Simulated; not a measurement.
**Is this SnPb2Se3 structure a true minimum?**

The cell was found from a structure generator's guess, not taken from experiment.

Method: DFT PBE, scalar-relativistic, plane waves, PAW. Settings: cutoff 420 eV, Γ-centred mesh 8×8×2 on the computed 12-atom cell, Gaussian smearing of 0.02 eV; no spin polarisation.

The cell below (12 atoms, space group Cmcm (No. 63)) is relaxed within its symmetry.

```xyz
12
Lattice="2.1619 -6.1478 0.0000 2.1619 6.1478 0.0000 0.0000 0.0000 13.2649" Properties=species:S:1:pos:R:3 pbc="T T T"
Sn    2.1619    4.5143    3.3162
Sn    2.1619   -4.5143    9.9487
Pb    2.1619    4.5231    7.7306
Pb    2.1619    4.5231   12.1668
Pb    2.1619   -4.5231    5.5343
Pb    2.1619   -4.5231    1.0981
Se    2.1619    1.6751    7.7891
Se    2.1619    1.6751   12.1082
Se    2.1619    1.7907    3.3162
Se    2.1619   -1.6751    5.4758
Se    2.1619   -1.7907    9.9487
Se    2.1619   -1.6751    1.1567
```

For the test it was strained at random (σ = 1.5 % a component), the atoms were moved at random (σ = 0.10 Å), and all was relaxed again on a coarse 4×4×1 mesh (in the run’s order of axes) with 0.10 eV smearing, with no symmetry imposed.

Weakly bound directions are ill-defined at this level, which has no dispersion term. These runs have no spin–orbit coupling, which can matter for Pb.

Question: What happens?

Answer: It doesn't return. The energy falls by 40 meV/atom on that mesh, the volume changes by 0.2 %, and the end has space group Cm (No. 8) at a loose tolerance. Relaxed again on a 6×6×10 mesh with 0.01 eV smearing, the new structure lies 33 meV/atom below the first (mesh in the axes of the run's cell; the cell below is made exact in the group named). Space group Imm2 (No. 44), orthorhombic, a = 4.361 Å, b = 13.085 Å, c = 6.209 Å. Around Sn lie 1 Se at 2.86 Å, 4 Se at 3.05 Å and 1 Se at 3.35 Å; around Pb lie 6 Se at 3.02–3.19 Å; around Se on a site of symmetry m lie 4 Pb at 3.02–3.19 Å and 2 Sn at 3.05 Å; Se on a site of symmetry mm2 has 1 Sn at 2.86 Å, 4 Pb at 3.10 Å and 1 Sn at 3.35 Å.

```cif
data_structure
_symmetry_space_group_name_H-M 'P 1'
_symmetry_Int_Tables_number 1
_cell_length_a 7.5631
_cell_length_b 7.5631
_cell_length_c 7.5631
_cell_angle_alpha 146.488
_cell_angle_beta 60.214
_cell_angle_gamma 131.528
_cell_volume 177.16
loop_
_atom_site_label
_atom_site_type_symbol
_atom_site_fract_x
_atom_site_fract_y
_atom_site_fract_z
_atom_site_occupancy
Sn1 Sn 0.48308 0.98308 0.50000 1
Pb1 Pb 0.15960 0.99149 0.16811 1
Pb2 Pb 0.82338 0.99149 0.83189 1
Se1 Se 0.66825 0.50570 0.16255 1
Se2 Se 0.34316 0.50570 0.83745 1
Se3 Se 0.02296 0.52296 0.50000 1
```

Wall times, where recorded: PBE single point (12 atoms), 6.3 s; PBE cell relaxation (3 runs, 6 to 12 atoms), 91 s to 5.4 min each. They ran on 4 threads of AMD EPYC 7R43 (Zen 3). Launch command: `dft run input.yaml --threads 4 --pin off --max-ram 8192MiB --backend cpu --events-out ev --progress --plain --runs-dir out`. This isn't a like-for-like benchmark. The hosts were shared, and the program was a development build.
